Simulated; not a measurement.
input.yaml

```yaml
crystal:
  lattice:
    - [-1.6516693065, 1.6516693065, 1.6516693065]
    - [1.6516693065, -1.6516693065, 1.6516693065]
    - [1.6516693065, 1.6516693065, -1.6516693065]
  atoms:
    - { symbol: Ag, position: [0.0, 0.0, 0.0] }
hamiltonian:
  xc: pbe
  pseudopotentials:
    kind: paw
    paw:
      Ag: "pseudopotentials/Ag.paw"
basis:
  ecutwfc: 420
  fft_grid_basis: typed
kpoints:
  mp_grid: { grid: [22, 22, 22], shift: [0, 0, 0] }
magnetization:
  spin_polarized: false
scf:
  occupations: { method: fermi_dirac, width: 0.1 }
```

Output

```
Engine: dft, x86_64-unknown-linux-gnu
Pseudopotentials: kind: paw
Pseudopotential: Ag, paw, valence charge 19, recommended cutoff 420 eV (normal) 
Functional definition: PBE
  parameter kappa = 0.804
  parameter beta = 0.06672455060314922
  exchange = pbe_x(kappa = kappa, mu = beta*pi^2/3)
  correlation = pbe_c(beta = beta)
Crystal: 1 atoms, lattice volume = 18.023 Å³
Basis set: ecut = 420 eV, 369 PW (Γ)
Bands: 14, of which v1, the nominal top of the filled ones, is band 10 counted from 1 (9 counted from 0)
Symmetry: 48 space group operations
Space group: Im-3m (ITA 229), of the structure as read, at distance tolerance 2.6e-5 Å
k-points: 328 of 10648
Non-local potential: Ag, projectors of the file, l = 0: 3, l = 1: 2, l = 2: 2, l = 3: 1
PAW form: soft (Blöchl's): semilocal exchange-correlation on the pseudo side does not see the compensation charge
PAW one-centre angular grid: Ag, 590 points (default); XC on 64 Gauss nodes
Initial density: superposition of atomic densities (neutral atoms: chi_scale 0, normalization atom), corrected by the library's trained network
Initial wavefunctions: pseudopotential atomic-orbital guess
Functional: x = pbe(κ = 0.804, μ = 0.2195149727645171), c = pbe(β = 0.06672455060314922)
SCF iter   1: F=—  HF=-7590.525560 eV  |F-HF|=—  |Δ(HF+E_count)|=         —  Δρ=8.80e-4  dr2=2.88e-5  ethr=1.77e-3  ⟨swp⟩=4.6  Hψ=22466  notcnv=0
SCF iter   2: F=—  HF=-7590.525740 eV  |F-HF|=—  |Δ(HF+E_count)|=   1.81e-4  Δρ=4.86e-4  dr2=9.04e-6  ethr=1.51e-7  ⟨swp⟩=2.1  Hψ=10368  notcnv=0
SCF iter   3: F=—  HF=-7590.525770 eV  |F-HF|=—  |Δ(HF+E_count)|=   2.97e-5  Δρ=8.55e-5  dr2=5.82e-7  ethr=4.76e-8  ⟨swp⟩=2.0  Hψ=6291  notcnv=0
iter 4 did not close the SCF: its close was put off for the readings that it lacked (scf_convergence_deferred on its scf_iter line)
SCF iter   4: F=-7590.525771 eV  HF=-7590.525771 eV  |F-HF|=2.97e-8  |Δ(HF+E_count)|=   6.60e-7  Δρ=1.51e-5  dr2=1.60e-8  ethr=3.06e-9  ⟨swp⟩=2.1  Hψ=6121  notcnv=0
iter 5 did not close the SCF: its close was put off for the readings that it lacked (scf_convergence_deferred on its scf_iter line)
SCF iter   5: F=-7590.525771 eV  HF=-7590.525771 eV  |F-HF|=8.02e-10  |Δ(HF+E_count)|=   3.14e-8  Δρ=2.78e-6  dr2=9.90e-10  ethr=8.43e-11  ⟨swp⟩=2.4  Hψ=7239  notcnv=0
SCF iter   6: F=-7590.525771 eV  HF=-7590.525771 eV  |F-HF|=3.91e-11  |Δ(HF+E_count)|=  9.85e-10  Δρ=5.77e-7  dr2=2.86e-11  ethr=5.21e-12  ⟨swp⟩=1.0  Hψ=12136  notcnv=0
SCF 1 converged in 6 iterations: F = -7590.525771 eV  dr2 = 2.86e-11
SCF converged after 6 iterations
Free energy (F): -7590.525771 eV
Harris-Foulkes:  -7590.525771 eV  (|F-HF|=3.91e-11)
Internal energy: -7590.514696 eV  (E = F + TS)
E sigma→0 (E₀):  -7590.520233 eV
Entropy (-TS):   -0.011075 eV (-11.075 meV/atom)
Fermi energy:    16.173475 eV
--- Per-component energies (eV) ---
  E_band       = -254.287799
  E_kinetic    = 526.981231
  E_local      = -2279.741250  (includes V_loc(G=0)·N_el)
  E_nonlocal   = 80.113836
  E_hartree    = 1032.314464
  E_xc         = -184.658296
  E_vxc        = -234.605616  (∫ρ·V_xc dr)
  E_paw        = -3902.099894  (= ΣΔE_a)
  E_vpaw       = -411.665223  (= ΣTr[D̂ρ^β])
  E_aug_tail   = 0.000314  (compensation charges beyond the density's cutoff)
  E_ewald      = -2863.425102
  E_smearing   = -0.011075  (= −TS)
  E_closure    = 0.000000  (closes the sum)
  Σ components = -7590.525771   (vs F -7590.525771, Δ=0.00e0)
```

Launched by

```sh
dft run input.yaml --threads 1 --pin off --max-ram 3584MiB --backend cpu --events-out ev --progress --plain --runs-dir out
```

On 1 thread of Intel(R) Xeon(R) Platinum 8259CL CPU @ 2.50GHz (Skylake/Cascade Lake) (shared host) this took about 5.3 s of wall time and 5.3 s of CPU time.
